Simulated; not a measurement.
**Relaxing BeNi**

All numbers below come from DFT PBE, scalar-relativistic, plane waves, PAW. Cutoff 420 eV, Γ-centred k mesh, Gaussian smearing, no spin polarisation in the final step.

BeNi was placed on the tungsten carbide structure type (P-6m2, No. 187), with Be in place of W, Ni in place of C, at a guessed volume.

```yaml
crystal:
  lattice:
    - [2.69161, 0.00000, 0.00000]
    - [-1.34581, 2.33100, 0.00000]
    - [0.00000, 0.00000, 2.62526]
  atoms:
    - { symbol: Be, position: [0.00000, 0.00000, 0.00000] }
    - { symbol: Ni, position: [0.66667, 0.33333, 0.50000] }
```

Steps on the 6×6×6 mesh (2 atoms). 11 of 18 steps are shown, and the free energy counts from the last. Trial steps that were taken back and renewals of the plane-wave basis can be among the rows.

| step | ΔF (meV/atom) | V (Å³/atom) | P (GPa) |
| --- | --- | --- | --- |
| 1 | 363.1 | 8.24 | 37.29 |
| 3 | 167.7 | 9.18 | 8.78 |
| 4 | 125.7 | 9.45 | 1.42 |
| 6 | 72.4 | 9.37 | -3.02 |
| 7 | 68.9 | 9.21 | -1.43 |
| 9 | 68.4 | 9.17 | 0.01 |
| 10 | 35.5 | 9.17 | 4.78 |
| 12 | 9.9 | 9.35 | 0.27 |
| 13 | 1.0 | 9.29 | 0.84 |
| 16 | 0.0 | 9.34 | 0.20 |
| 18 | 0.0 | 9.35 | 0.02 |

A final relaxation ran on a 24×24×16 mesh. The relaxed crystal, P-6m2 (No. 187):

```
Be Ni
1.0
     2.47335    0.00000    0.00000
    -1.23668    2.14199    0.00000
     0.00000    0.00000    3.53065
Be Ni
1 1
Direct
  0.00000 0.00000 0.00000
  0.66667 0.33333 0.50000
```

For BeNi, the volume per atom is 9.35 Å³, the density is 6.01 g/cm³ and the energy over the elements is -0.25 eV/atom. The gap on the 24×24×16 mesh is 0 eV (a metal).

Energies over the elements count from the elements' standard structures at the same level, with no empirical corrections.

The final run used a 24×24×16 mesh on its 2-atom cell and 0.10 eV smearing. The k mesh leaves about 4 meV/atom of noise in metals.

A structure relaxed within its symmetry needn't be a true minimum.

Cost: 4 runs of about 0.77 core-minutes in all, on Intel Xeon 6975P-C (Granite Rapids) (shared hosts).